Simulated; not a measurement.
**Structure search: one Be₃Se₂O candidate**

The calculation used DFT PBE, scalar-relativistic, plane waves, PAW. Cutoff 420 eV, Gaussian smearing, Γ-centred meshes. Cell and atoms relax first on a coarse mesh, the cell is then made exact in the group found at 0.06 to 0.08 Å, and last on a converged mesh; the steps can't lower the symmetry of their start. No spin polarisation.

This trial cell of Be₃Se₂O was written down by chemical analogy (Cmc2_1, No. 36). Its size is a guess.

```cif
data_structure
_symmetry_space_group_name_H-M 'Cmc2_1'
_symmetry_Int_Tables_number 36
_cell_length_a 10.5400
_cell_length_b 6.0600
_cell_length_c 5.2300
_cell_angle_alpha 90.000
_cell_angle_beta 90.000
_cell_angle_gamma 90.000
_cell_volume 334.05
loop_
_atom_site_label
_atom_site_type_symbol
_atom_site_symmetry_multiplicity
_atom_site_Wyckoff_symbol
_atom_site_fract_x
_atom_site_fract_y
_atom_site_fract_z
_atom_site_occupancy
Be1 Be 8 b 0.64460 0.80770 0.41150 1
Be2 Be 4 a 0.00000 0.88650 0.35520 1
Se1 Se 8 b 0.67400 0.84500 0.00000 1
O1 O 4 a 0.00000 0.17000 0.49100 1
```

The zero of energy is the elements' standard structures at the same level (O₂ as a molecule); no fitted shifts are applied.

**Question.** Which structure results?

**Answer.** The symmetry stays Cmc2_1 (No. 36). The volume per atom shrinks by 5.1 %, from 13.9 to 13.2 Å³. The shortest distance goes from 1.79 Å (Be–O) to 1.67 Å (Be–O). Conventional cell: a = 10.147 Å, b = 5.740 Å, c = 5.442 Å. Be on a site of symmetry 1 has 1 O at 1.67 Å and 3 Se at 2.23–2.26 Å; around Be on a site of symmetry m lie 2 O at 1.74–1.80 Å and 2 Se at 2.26 Å; around Se lie 4 Be at 2.23–2.26 Å; around O lie 4 Be at 1.67–1.80 Å.

```
Be Se O
1.0
     5.07348   -2.87002    0.00000
     5.07348    2.87002    0.00000
     0.00000    0.00000    5.44198
Be Se O
6 4 2
Direct
  0.83847 0.42923 0.91343
  0.57077 0.16153 0.91343
  0.10938 0.89062 0.82815
  0.42923 0.83847 0.41343
  0.16153 0.57077 0.41343
  0.89062 0.10938 0.32815
  0.83507 0.48410 0.50720
  0.48410 0.83507 0.00720
  0.16493 0.51590 0.00720
  0.51590 0.16493 0.50720
  0.85339 0.14661 0.99979
  0.14661 0.85339 0.49979
```

**Question.** How does it come out in energy, and is it a metal?

**Answer.** The formation energy is −1.237 eV/atom and the gap on the 6×6×4 mesh of the 12-atom cell is 3.04 eV.

It lies below the elements, which doesn't yet make it stable against other compounds or structures.

The last run used Gaussian smearing of 0.02 eV. Kohn–Sham gaps at this level usually fall short of measured ones. The reference form of Se is held partly by dispersion forces, which this level lacks. A later test with randomly moved atoms came back to the same energy, though modes that don't fit the test's cell weren't probed.

Time and hardware: of two of the runs behind this (PBE cell relaxation; inputs of 12 atoms), the shorter took 33 s of wall time and the longer 3 min, on one thread of Arm Neoverse V2. Launch command: `dft run input.yaml --threads 1 --pin off --max-ram 2560MiB --backend cpu --events-out ev --progress --plain --runs-dir out`. The hosts were shared, so the times are rough. The program was a development build.
